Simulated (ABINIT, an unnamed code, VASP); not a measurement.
**One calculation of BPt, 3 ways**

```
B Pt
1.0
    -1.61132    1.61132    2.25163
     1.61132   -1.61132    2.25163
     1.61132    1.61132   -2.25163
B Pt
1 1
Direct
  0.50000 0.50000 0.00000
  0.00000 0.00000 0.00000
```

Alike in all runs: task single point; functional PBE; k mesh 12 × 12 × 12; occupations fermi-dirac, width 0.05 eV; no spin polarisation; no spin-orbit coupling. Pressure is positive in compression and, in plane waves, holds the error of the finite cutoff, which the unnamed code's Pulay term estimates and takes out.

| program and potentials | plane-wave cutoff (eV) | notes | band gap (eV) | pressure (GPa) |
| --- | --- | --- | --- | --- |
| ABINIT, JTH PAW PBE v2.0 | 435 | 6.5 valence electrons an atom on average | no gap | -0.18 |
| unnamed code, unnamed-code PAW (earlier soft set) | 420 | 10.5 valence electrons an atom on average; Pulay term of +0.12 GPa included | no gap | -0.82 |
| VASP, PBE PAW files B, Pt, 520 eV | 520 | 6.5 valence electrons an atom on average | ? | ? |

**Question.** Estimate from the other rows what the run with VASP, PBE PAW files B, Pt, 520 eV gave.

**Answer.** No band gap; pressure -0.91 GPa. The other rows, which needn't bracket it: pressure -0.82 to -0.18.

Time and hardware:

- unnamed code: 4.1 s of wall time on 1 thread of an Intel Xeon at 2.3 GHz, started by `dft run input.yaml --threads 1 --pin off --max-ram 3584MiB --backend cpu --events-out ev --progress --plain --runs-dir out`.
- ABINIT: 1 thread of an Arm Neoverse V1, started by `abinit run.abi > log 2>&1`.
- VASP: 1 core of an Intel Xeon Platinum 8375C (Ice Lake), started by `mpirun -np 1 vasp_std > vasp.out`.

Timed once on a shared host, so it is rough. A time includes anything else that the run computed. The unnamed code was a development build.
